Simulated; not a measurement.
Put SiGe in P4_2/mnm (No. 136): Si on 4f; Ge on 4g. Recipe of this trial structure of SiGe: 4-connected net, two elements alternating.

These are results of an electronic-structure code, DFT PBE, scalar-relativistic, plane waves, PAW, not measurements. Cutoff 420 eV, Γ-centred mesh, Gaussian smearing, no spin polarisation.

Formation energies are uncorrected and refer to the elements' standard structures at the same level.

Question: Predict the relaxed structure.

Answer:

Space group P4_2/mnm (No. 136). a = 6.854 Å, b = 6.854 Å, c = 3.954 Å, α = 90.00°, β = 90.00°, γ = 90.00°
```
atom  site  symmetry       x       y       z
  Si    4f      m.2m  0.6774  0.6774  0.0000
  Ge    4g      m.2m  0.8203  0.8203  0.5000
```

Around Si lie 4 Ge at 2.41–2.45 Å; Ge has 4 Si at 2.41–2.45 Å. Another local minimum with the same sites may exist.

Question: Where does its energy lie, and is it a metal?

Answer: The formation energy is +0.12 eV/atom and the gap on the 6×6×10 mesh of the 8-atom cell is 0.02 eV. The separate elements lie lower, so it is unstable against them.

The last run used Gaussian smearing of 0.10 eV. A gap this small is below the smearing, so the run can't tell it from none. A structure relaxed within its symmetry needn't be a true minimum.

Wall-clock times with 8 atoms in the input, where recorded: PBE single point, 9.1 s; PBE cell relaxation (2 runs), 55 s to 3.1 min each. They ran on one thread of Arm Neoverse V1. This isn't a like-for-like benchmark. The hosts were shared, and the program was a development build.
